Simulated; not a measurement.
A generator proposed this cell of LaCl3.

Space group Fm-3m (No. 225). a = 8.307 Å, b = 8.307 Å, c = 8.307 Å, α = 90.00°, β = 90.00°, γ = 90.00°
```csv
atom,site,symmetry,x,y,z
La,4b,m-3m,0.5000,0.0000,0.0000
Cl,4a,m-3m,0.0000,0.0000,0.0000
Cl,8c,-43m,0.2500,0.7500,0.7500
```

Theory: DFT PBE, scalar-relativistic, plane waves, PAW. Cutoff 420 eV; k points 4×4×4 on the computed 4-atom cell (Γ-centred); Gaussian smearing, width 0.10 eV; no spin polarisation.

Energies over the elements count from the elements' standard structures at the same level (Cl₂ as a molecule), with no fitted energy shifts.

Problem. What does a single point on this coarse mesh give?

Solution. The pressure is -9.4 GPa (it wants to contract), the largest force is 0.00 eV/Å (symmetry fixes the atoms), and the energy is −1.49 eV/atom against the elements. The shortest distance is 3.60 Å.

Problem. Is it a good guess?

Solution. A rough one: relaxing gains about 0.60 eV/atom in 10 ionic steps and ends at −2.083 eV/atom on the finer mesh. The symmetry stays Fm-3m (No. 225). The end has the BiF3 (D0_3) type. The volume per atom shrinks by 36.7 %, from 35.8 to 22.7 Å³. The shortest distance goes from 3.60 Å (La–Cl and Cl–Cl) to 3.09 Å (La–Cl and Cl–Cl). Conventional cell: a = 7.134 Å. La is surrounded by 8 Cl at 3.09 Å and 6 Cl at 3.57 Å; Cl on a site of symmetry m-3m is surrounded by 8 Cl at 3.09 Å and 6 La at 3.57 Å; around Cl on a site of symmetry -43m lie 4 Cl at 3.09 Å, 4 La at 3.09 Å and 6 Cl at 3.57 Å.

The last run used an 8×8×8 mesh for its 4-atom cell and Gaussian smearing of 0.02 eV. The relaxation can't lower the symmetry of the start, and the grade says only how near the guess is to its own end. Symmetry constrained the relaxation, so the result can be a saddle point. Another cell of LaCl3 relaxed alike, in P4mm, lies 55 meV/atom lower, so this cell isn't the stable form at this level.

Wall time of the runs with 4 atoms in the input, where recorded: PBE single point, 1.8 s; PBE cell relaxation (3 runs), 10 to 14 s each. They ran on one thread of Intel Xeon at 2.7 GHz. Launch command: `dft run input.yaml --threads 1 --pin off --max-ram 2560MiB --backend cpu --events-out ev --progress --plain --runs-dir out`. Each time covers all that its run computed. The hosts were shared, so the times are rough. The program was a development build.
